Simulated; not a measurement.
RaHgO2 (space group R-3m, from a cell of BaHgO2)

Computed with an electronic-structure code (plane waves, PAW, 600 eV cutoff): PBEsol, scalar-relativistic, no spin polarisation, Γ-centred 6×6×6 mesh, 0.05 eV Gaussian smearing. The datasets are the program's generated set soft_2.

```
Ra Hg O
1.0
     2.11724    1.22239    6.46668
    -2.11724    1.22239    6.46668
     0.00000   -2.44478    6.46668
Ra Hg O
1 1 2
Direct
  0.50000 0.50000 0.50000
  0.00000 0.00000 0.00000
  0.89911 0.89911 0.89911
  0.10089 0.10089 0.10089
```

The start was a prototype's sites filled with these elements, not a measured cell.

The run above is the reference. The same cell was run again with other input settings; several of them aren't fit for production, so the rows show the settings' effect and aren't properties of the material.

```tsv
keys changed	outcome	ΔE (meV/atom)	P (GPa)	gap on the mesh (eV)	cell moment (μB)	largest force component (eV/Å)	SCF iterations	rough core-seconds	new warnings
none (reference)	converged	0.0	0.0	2.16	–	0.009	–	–	–
scf.mixing.preconditioner: "ldos"	converged	0.0	0.0	2.16	–	0.009	10	13	–
scf.n_extra_bands: 16	converged	0.0	0.0	2.16	–	0.009	9	12	–
```

These changes also left energy (to 0.1 meV/atom), pressure, gap, moment and forces as in the reference: scf.initial_density.chi_scale: 0.3; scf.mixing.preconditioner: "ldos" | accuracy: "low".

ΔE is the energy with the smearing extrapolated to zero. It is left out where the change alters the Hamiltonian or the spin treatment. The varied runs start from atomic densities (corrected by the program's trained start where that serves), with the default search for lower states unless a row changes it.

(1) What happens with these changes: kpoints.mp_grid.shift: [0.5, 0.5, 0.5]?

Answer:

(1) outcome converged, ΔE (meV/atom) 0.0, P (GPa) 0.0, gap on the mesh (eV) 2.25, largest force component (eV/Å) 0.009, SCF iterations 9, rough core-seconds 15.

Changing scf.mixing.preconditioner only steers the path to self-consistency, so the energy stays within 0.5 meV/atom.

1 further run (cut off, refused for memory, with changed atoms or starts, or in doubt) is left out.

Of the reference: Kohn–Sham gaps of semilocal functionals lie under measured ones, often by a third or more. These numbers lack spin–orbit coupling.

Hardware used for the timed run behind this: 4 threads of Arm Neoverse V2. The host was shared with other jobs. The program was a development build.
